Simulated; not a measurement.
input.yaml

```yaml
crystal:
  lattice:
    - [1.5391332077, 0.8886189718, 7.489262146]
    - [-1.5391332077, 0.8886189718, 7.489262146]
    - [0.0, -1.7772379436, 7.489262146]
  atoms:
    - { symbol: Li, position: [0.0, 1.0, 0.0] }
    - { symbol: Li, position: [0.2221244912, 0.2221244912, 0.2221244912] }
    - { symbol: Li, position: [0.7778755088, 0.7778755088, 0.7778755088] }
hamiltonian:
  xc: lda
  pseudopotentials:
    kind: paw
    paw:
      Li: "pseudopotentials/Li.paw"
basis:
  ecutwfc: 420
  fft_grid_basis: typed
kpoints:
  mp_grid: { grid: [14, 14, 14], shift: [0, 0, 0] }
magnetization:
  spin_polarized: false
scf:
  occupations: { method: fermi_dirac, width: 0.1 }
  lower_state_search: "off"
output:
  stress: true
```

Terminal output

```
Warning: the record states the generating functional pbe (its physics header spells it `PBE`), which answers neither for hamiltonian.xc's functional nor for the lda family's — results may be inconsistent (PPs are generated against a specific XC)
Engine: dft, aarch64-unknown-linux-gnu
Pseudopotentials: kind: paw
Pseudopotential: Li, paw, valence charge 3, recommended cutoff 420 eV (normal) 
Functional definition: SPW92
  exchange = slater_x
  correlation = pw_c
Crystal: 3 atoms, lattice volume = 61.459 Å³
Basis set: ecut = 420 eV, 1189 PW (Γ)
Bands: 9, of which v1, the nominal top of the filled ones, is band 5 counted from 1 (4 counted from 0)
Symmetry: 12 space group operations
Space group: R-3m (ITA 166), of the structure as read, at distance tolerance 3.9e-5 Å
k-points: 288 of 2744
Non-local potential: Li, projectors of the file, l = 0: 3, l = 1: 2, l = 2: 1
PAW form: soft (Blöchl's): semilocal exchange-correlation on the pseudo side does not see the compensation charge
PAW one-centre angular grid: Li, 110 points (default); XC on 64 Gauss nodes
Initial density: superposition of atomic densities (neutral atoms: chi_scale 0, normalization atom), corrected by the library's trained network
Initial wavefunctions: pseudopotential atomic-orbital guess
Functional: x = slater, c = lda
SCF iter   1: F=—  HF=-604.950056 eV  |F-HF|=—  |Δ(HF+E_count)|=         —  Δρ=4.41e-3  dr2=3.24e-3  ethr=1.77e-3  ⟨swp⟩=3.9  Hψ=14523  notcnv=0
SCF iter   2: F=—  HF=-604.938906 eV  |F-HF|=—  |Δ(HF+E_count)|=   1.12e-2  Δρ=1.96e-3  dr2=6.72e-4  ethr=3.60e-5  ⟨swp⟩=2.4  Hψ=6172  notcnv=0
SCF iter   3: F=—  HF=-604.936926 eV  |F-HF|=—  |Δ(HF+E_count)|=   1.98e-3  Δρ=1.38e-4  dr2=5.90e-6  ethr=7.47e-6  ⟨swp⟩=2.0  Hψ=3931  notcnv=0
SCF iter   4: F=—  HF=-604.936934 eV  |F-HF|=—  |Δ(HF+E_count)|=   8.06e-6  Δρ=3.69e-5  dr2=1.03e-5  ethr=6.56e-8  ⟨swp⟩=1.9  Hψ=3091  notcnv=0
SCF iter   5: F=—  HF=-604.936932 eV  |F-HF|=—  |Δ(HF+E_count)|=   1.18e-6  Δρ=1.87e-5  dr2=2.59e-6  ethr=6.56e-8  ⟨swp⟩=1.1  Hψ=2625  notcnv=0
SCF iter   6: F=—  HF=-604.936932 eV  |F-HF|=—  |Δ(HF+E_count)|=   3.55e-7  Δρ=5.34e-6  dr2=2.10e-7  ethr=2.88e-8  ⟨swp⟩=1.0  Hψ=2592  notcnv=0
SCF iter   7: F=-604.936932 eV  HF=-604.936932 eV  |F-HF|=3.42e-9  |Δ(HF+E_count)|=   3.06e-8  Δρ=7.48e-7  dr2=4.03e-9  ethr=1.11e-9  ⟨swp⟩=2.8  Hψ=5567  notcnv=0
SCF 1 converged in 7 iterations: F = -604.936932 eV  dr2 = 4.03e-9
SCF converged after 7 iterations
Free energy (F): -604.936932 eV
Harris-Foulkes:  -604.936932 eV  (|F-HF|=3.42e-9)
Internal energy: -604.891034 eV  (E = F + TS)
E sigma→0 (E₀):  -604.913983 eV
Entropy (-TS):   -0.045898 eV (-15.299 meV/atom)
Fermi energy:    0.862913 eV
--- Per-component energies (eV) ---
  E_band       = -269.850440
  E_kinetic    = 63.379450
  E_local      = -396.314284  (includes V_loc(G=0)·N_el)
  E_nonlocal   = -99.288138
  E_hartree    = 117.342672
  E_xc         = -29.432787
  E_vxc        = -38.353091  (∫ρ·V_xc dr)
  E_paw        = -55.388231  (= ΣΔE_a)
  E_vpaw       = -33.959695  (= ΣTr[D̂ρ^β])
  E_aug_tail   = 0.000028  (compensation charges beyond the density's cutoff)
  E_ewald      = -205.189744
  E_smearing   = -0.045898  (= −TS)
  E_closure    = -0.000000  (closes the sum)
  Σ components = -604.936932   (vs F -604.936932, Δ=0.00e0)
--- Stress (GPa, compression-positive) ---
       -1.050292       0.000000       0.000000
        0.000000      -1.050292       0.000000
        0.000000      -0.000000      -0.922603
  P = ⅓ Tr σ = -1.0077 GPa (-10.077 kbar)
```

Run time: the run behind this (3 atoms in its input) took 4.5 s on 2 threads (processor not recorded). The program was a development build.
